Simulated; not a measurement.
**MgZn2TeS2: competing structures**

Method: DFT PBE, scalar-relativistic, plane waves, PAW. Settings: cutoff 420 eV, Γ-centred meshes spaced at most about 0.3 Å⁻¹, and about 0.25 Å⁻¹ or finer for metals (2π included), Gaussian smearing. No spin polarisation.

Formation energies are uncorrected and refer to the elements' standard structures at the same level.

Temperature and zero-point effects are left out. The comparison covers the computed candidates alone. Weakly bound directions are ill-defined at this level, which has no dispersion term (P-4m2), and this can change margins and order among such cells. These runs have no spin–orbit coupling, which can matter for Te. The reference forms of S and Te are held partly by dispersion forces, which this level lacks.

Invented guesses were relaxed alike, and ends that match in structure were merged. ΔE counts from the first row. Coordination counts S or Te atoms around Mg and Zn (for each partner element, those within 1.25 times its shortest distance or 1.15 times the sum of covalent radii, where it is the nearest in units of that sum or under 1.3; a plus sign parts groups by distance over the sum of covalent radii; the shortest distance is added where it exceeds 1.18 times the sum of covalent radii). The ends were matched against large subsets of the Crystallography Open Database and the Materials Project, so a missing match doesn't prove that a structure is unreported.

```
#             reached from  type and space group  atoms  Å³/atom           coordination  ΔE (meV/atom)  gap on mesh (eV)  in databases
1   LiSmCu2P2 type (P-3m1)       P-3m1 (No. 164)      6     19.5             Mg 6, Zn 6              0              0.00      no match
2  Nd2FeSi2Ru type (P-4m2)       P-4m2 (No. 115)      6     26.2           Mg 4, Zn 1+4            294              0.08      no match
3    LiCa2NiN2 type (Pmmm)         Pmmm (No. 47)      6     23.9  Mg 4, Zn 4 from 2.8 Å            583              0.00      no match
4  CeSi2Mo2C type (P4/mmm)      P4/mmm (No. 123)      6     25.3  Mg 2, Zn 4 from 3.0 Å            809              0.00      no match
5  Ba2CuTeO2 type (P4/mmm)      P4/mmm (No. 123)      6     25.7  Mg 2, Zn 4 from 3.2 Å            890              0.00      no match
```

The lowest: Space group P-3m1 (No. 164), trigonal, a = 3.781 Å, c = 9.448 Å. Around Mg lie 6 S at 2.65 Å; around Zn lie 3 S at 2.59 Å and 3 Te at 2.84 Å; Te is surrounded by 6 Zn at 2.84 Å; around S lie 3 Zn at 2.59 Å and 3 Mg at 2.65 Å. Its energy over the elements is −0.65 eV/atom. Whether it is stable depends on the other phases of the system, which aren't compared here. An observed structure of this formula, if there is one, may be missing.

```cif
data_structure
_symmetry_space_group_name_H-M 'P-3m1'
_symmetry_Int_Tables_number 164
_cell_length_a 3.7808
_cell_length_b 3.7808
_cell_length_c 9.4476
_cell_angle_alpha 90.000
_cell_angle_beta 90.000
_cell_angle_gamma 120.000
_cell_volume 116.95
loop_
_atom_site_label
_atom_site_type_symbol
_atom_site_symmetry_multiplicity
_atom_site_Wyckoff_symbol
_atom_site_fract_x
_atom_site_fract_y
_atom_site_fract_z
_atom_site_occupancy
Mg1 Mg 1 a 0.00000 0.00000 0.00000 1
Zn1 Zn 2 d 0.66667 0.33333 0.69267 1
Te1 Te 1 b 0.00000 0.00000 0.50000 1
S1 S 2 d 0.66667 0.33333 0.15932 1
```

The second: Space group P-4m2 (No. 115), tetragonal, a = 3.779 Å, c = 10.987 Å. Mg is surrounded by 4 Te at 2.67 Å; around Zn lie 1 S at 2.34 Å and 4 S at 2.70 Å; Te is surrounded by 4 Mg at 2.67 Å; S is surrounded by 1 Zn at 2.34 Å and 4 Zn at 2.70 Å. Counting S or Te atoms around Mg and Zn, the first has Mg 6, Zn 6 and the second has Mg 4, Zn 1+4. Cells relaxed within their symmetry can be saddle points. Some candidate types were left out of the draw beforehand, so a known form may be missing.
